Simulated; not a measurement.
Computed with DFT PBE, scalar-relativistic, plane waves, PAW. Settings: cutoff 420 eV, Γ-centred meshes spaced at most about 0.3 Å⁻¹, and about 0.25 Å⁻¹ or finer for metals (2π included), Gaussian smearing. No spin polarisation.

All energies are static (0 K, no zero-point motion).

Two relaxed structures of Sn3Te2:

A.

```yaml
crystal:
  lattice:
    - [4.01671, 0.00000, 0.00000]
    - [0.00000, 4.01671, 0.00000]
    - [0.00000, 0.00000, 18.56836]
  atoms:
    - { symbol: Sn, position: [0.50000, 0.50000, 0.10151] }
    - { symbol: Sn, position: [0.50000, 0.50000, 0.30877] }
    - { symbol: Sn, position: [0.50000, 0.50000, 0.50000] }
    - { symbol: Sn, position: [0.50000, 0.50000, 0.69123] }
    - { symbol: Sn, position: [0.50000, 0.50000, 0.89849] }
    - { symbol: Sn, position: [0.00000, 0.00000, 0.00000] }
    - { symbol: Te, position: [0.00000, 0.00000, 0.17862] }
    - { symbol: Te, position: [0.00000, 0.00000, 0.39193] }
    - { symbol: Te, position: [0.00000, 0.00000, 0.60807] }
    - { symbol: Te, position: [0.00000, 0.00000, 0.82138] }
```

B.

```yaml
crystal:
  lattice:
    - [4.55694, 0.00000, 0.00000]
    - [0.00000, 4.55694, 0.00000]
    - [0.00000, 0.00000, 15.13871]
  atoms:
    - { symbol: Sn, position: [0.00000, 0.50000, 0.39552] }
    - { symbol: Sn, position: [0.00000, 0.50000, 0.81798] }
    - { symbol: Sn, position: [0.50000, 0.00000, 0.60448] }
    - { symbol: Sn, position: [0.50000, 0.00000, 0.18202] }
    - { symbol: Sn, position: [0.50000, 0.50000, 0.00000] }
    - { symbol: Sn, position: [0.00000, 0.00000, 0.00000] }
    - { symbol: Te, position: [0.00000, 0.50000, 0.18466] }
    - { symbol: Te, position: [0.00000, 0.50000, 0.60393] }
    - { symbol: Te, position: [0.50000, 0.00000, 0.81534] }
    - { symbol: Te, position: [0.50000, 0.00000, 0.39607] }
```

Question: Which form is favoured at zero pressure, and by what margin per atom?

Answer: B is lower, by 90 meV/atom. A has space group P4/mmm (No. 123), 30.0 Å³/atom and no gap on its mesh; B has space group P4/nmm (No. 129), 31.4 Å³/atom and no gap. Counting Te atoms around Sn (those within 1.25 times the shortest such distance or 1.15 times the sum of covalent radii; the shortest distance is added where it is long for a bond; a slash parts the counts of unlike sites), A has Sn 2 from 3.3 Å/4/4+4/8 from 3.5 Å and B has Sn 4 from 3.6 Å/5/6. The lower one is the more open, so pressure narrows the difference. In A, around Sn on a site of symmetry 4mm lie 4 Te at 3.18 Å, 4 Sn at 3.41 Å and 6 Sn at 3.77–4.02 Å; Sn on a second site of symmetry 4mm is surrounded by 4 Te at 3.23 Å, 1 Sn at 3.55 Å, 4 Te at 3.73 Å and 5 Sn at 3.85–4.02 Å; around Te on its first site lie 5 Sn at 3.18–3.32 Å, 4 Sn at 3.73 Å and 5 Te at 3.96–4.02 Å; 3 more sites not described. In B, around Sn on a site of symmetry 4mm lie 6 Te at 3.16–3.22 Å; around Sn on a second site of symmetry 4mm lie 5 Te at 3.22–3.24 Å and 4 Sn at 3.58 Å; Te on its first site has 5 Sn at 3.19–3.22 Å and 4 Sn at 3.61 Å; 2 more sites not described. Both come from invented guesses.

These runs have no spin–orbit coupling, which can matter for Te. Cells relaxed within their symmetry can be saddle points.
